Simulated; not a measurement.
# Formation energy of TiRu

```yaml
crystal:
  lattice:
    - [3.02088, 0.00000, 0.00000]
    - [0.00000, 3.02088, 0.00000]
    - [0.00000, 0.00000, 3.02088]
  atoms:
    - { symbol: Ti, position: [0.50000, 0.50000, 0.50000] }
    - { symbol: Ru, position: [0.00000, 0.00000, 0.00000] }
```

The cell comes from a relaxation on PAW files under the same functional, begun from a database entry that needn't be the ground state.

All numbers are LDA results (scalar-relativistic) from the program, with a Γ-centred 13×13×13 k mesh, Fermi–Dirac smearing of 0.05 eV, no spin polarisation. Methods: LAPW: all electrons, basis error target 0.5 meV/atom; PAW: frozen-core files, cutoff 420 eV.

The elements are taken as Ru hcp, Ti hcp, each relaxed on PAW files under the same functional and computed by the same method as the compound; zero-point and thermal terms are left out.

The PAW files were made under PBE.

(1) Give the formation energy by each method, with the residual pressure at this cell and the LAPW gap.

(2) Give the LAPW value for one formula unit in kJ/mol.

(3) How does the cell move when LAPW relaxes it further?

Results:

(1) 

```
method  ΔE(formation) (eV/atom)  P at this cell (GPa)  gap (eV)
  LAPW                   -0.767                  0.05      0.00
   PAW                   -0.767                 -0.02         –
```

(2) -0.767 eV/atom × 2 atoms × 96.485 kJ/(mol·eV) = -148.0 kJ/mol, at zero temperature and without zero-point motion.

(3) It takes no step: the LAPW pressure of 0.05 GPa and the forces already lie within the run's tolerances.

Run times: 3 timed runs behind this (inputs of 2 atoms) took 3.2 to 26 s of wall time each, on one thread of Intel Xeon Platinum 8488C (Sapphire Rapids). Launch command: `dft run input.yaml --threads 1 --pin off --max-ram 2048MiB --backend cpu --events-out ev --progress --plain --runs-dir out`. The hosts were shared, so the times are rough. The program was a development build.
